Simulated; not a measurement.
The calculation used DFT PBE, scalar-relativistic, plane waves, PAW. All cells share a 420 eV cutoff and Γ-centred k meshes spaced at most about 0.3 Å⁻¹ (2π included). No spin polarisation.

All energies are static (0 K, no zero-point motion).

Two relaxed structures of MgCd₅S₆:

A.

```cif
data_structure
_symmetry_space_group_name_H-M 'P-3m1'
_symmetry_Int_Tables_number 164
_cell_length_a 3.8556
_cell_length_b 3.8556
_cell_length_c 18.9074
_cell_angle_alpha 90.000
_cell_angle_beta 90.000
_cell_angle_gamma 120.000
_cell_volume 243.42
loop_
_atom_site_label
_atom_site_type_symbol
_atom_site_symmetry_multiplicity
_atom_site_Wyckoff_symbol
_atom_site_fract_x
_atom_site_fract_y
_atom_site_fract_z
_atom_site_occupancy
Mg1 Mg 1 b 0.00000 0.00000 0.50000 1
Cd1 Cd 1 a 0.00000 0.00000 0.00000 1
Cd2 Cd 2 d 0.33333 0.66667 0.83112 1
Cd3 Cd 2 d 0.66667 0.33333 0.66227 1
S1 S 2 d 0.66667 0.33333 0.91553 1
S2 S 2 c 0.00000 0.00000 0.74656 1
S3 S 2 d 0.33333 0.66667 0.57696 1
```

B.

```cif
data_structure
_symmetry_space_group_name_H-M 'P4/mmm'
_symmetry_Int_Tables_number 123
_cell_length_a 3.8583
_cell_length_b 3.8583
_cell_length_c 16.3885
_cell_angle_alpha 90.000
_cell_angle_beta 90.000
_cell_angle_gamma 90.000
_cell_volume 243.96
loop_
_atom_site_label
_atom_site_type_symbol
_atom_site_symmetry_multiplicity
_atom_site_Wyckoff_symbol
_atom_site_fract_x
_atom_site_fract_y
_atom_site_fract_z
_atom_site_occupancy
Mg1 Mg 1 d 0.50000 0.50000 0.50000 1
Cd1 Cd 1 a 0.00000 0.00000 0.00000 1
Cd2 Cd 2 h 0.50000 0.50000 0.83099 1
Cd3 Cd 2 g 0.00000 0.00000 0.66414 1
S1 S 2 g 0.00000 0.00000 0.83158 1
S2 S 2 h 0.50000 0.50000 0.66156 1
S3 S 1 b 0.00000 0.00000 0.50000 1
S4 S 1 c 0.50000 0.50000 0.00000 1
```

Question: Which placement of the atoms is lower in energy, and by how much?

Answer: They are level within the accuracy (3 meV/atom apart, with A the lower in these runs). The two share one framework of sites and differ in which element sits where. A has Mg and Cd ordered on rock salt sites, space group P-3m1 (No. 164), 20.3 Å³/atom and a gap of 0.49 eV on its mesh; B has Mg and Cd ordered on rock salt sites, space group P4/mmm (No. 123), 20.3 Å³/atom and a gap of 0.25 eV. Counting S atoms around Cd and Mg (those within 1.25 times the shortest such distance or 1.15 times the sum of covalent radii, 1.27 where that leaves under three), A and B both have Mg 6, Cd 6. In A, around Mg lie 6 S at 2.66 Å; around Cd on a site of symmetry -3m lie 6 S at 2.74 Å; around S on its first site lie 6 Cd at 2.74 Å; 4 more sites not described. In B, Mg is surrounded by 6 S at 2.65–2.73 Å; Cd on a site of symmetry 4/mmm has 6 S at 2.73–2.76 Å; S on a site of symmetry 4mm is surrounded by 6 Cd at 2.73–2.76 Å; 5 more sites not described. Both come from invented guesses. The lowest form computed isn't among them: it has Mg and Cd ordered on zinc blende sites, space group P-4m2 (No. 115), 25.5 Å³/atom and lies 117 meV/atom below the best shown.

Kohn–Sham gaps at this level usually fall short of measured ones. Cells relaxed within their symmetry can be saddle points.
